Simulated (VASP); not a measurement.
The system is AlCl.

```xyz
2
Lattice="0.0000 2.8486 2.8486 2.8486 0.0000 2.8486 2.8486 2.8486 0.0000" Properties=species:S:1:pos:R:3 pbc="T T T"
Al    2.8486    2.8486    2.8486
Cl    0.0000    0.0000    0.0000
```

The cell was built by a generator and needn't be a form met in nature.

```yaml
Program: VASP 6.6.1
Task: relaxation of cell and atoms
Functional: PBE
Potentials_or_basis: VASP PAW PBE potentials, release 64 (Al, Cl)
Cutoff: 600 eV
k_mesh: 8 × 8 × 8
Occupations: fermi-dirac, width 0.05 eV
Spin: no spin polarisation
```

At the start: pressure 5.7 GPa; volume 23.12 Å³/atom.

Task: How do energy, volume and symmetry change on relaxing?

Result: Over 4 steps the energy falls by 79.0 meV/atom and the volume is 28.29 Å³/atom (+22.4 %); space group Fm-3m (No. 225, to 0.05 Å).

The path:
| step | energy change (eV) | largest force (eV/Å) | pressure (GPa) | volume (Å³) |
| --- | --- | --- | --- | --- |
| 1 | 0.0000 | 0.0000 | 5.73 | 46.23 |
| 2 | -0.1316 | 0.0000 | 1.99 | 51.98 |
| 3 | -0.1577 | 0.0000 | 0.26 | 55.92 |
| 4 | -0.1581 | 0.0000 | -0.02 | 56.57 |

Final structure:
```
Al Cl
1.0
     0.00000    3.04693    3.04693
     3.04693    0.00000    3.04693
     3.04693    3.04693    0.00000
Al Cl
1 1
Cartesian
  3.0469 3.0469 3.0469
  6.0939 6.0939 6.0939
```

Caveat: the volume moved by over 15 % at a fixed basis, so the end points are rough.

The PBE cell relaxation behind this (2 atoms in its input) took 40 s of wall time on one MPI rank of Intel Xeon Platinum 8488C (Sapphire Rapids). Command: `mpirun -np 1 vasp_std > vasp.out`. The host was shared with other jobs, which can slow a run.
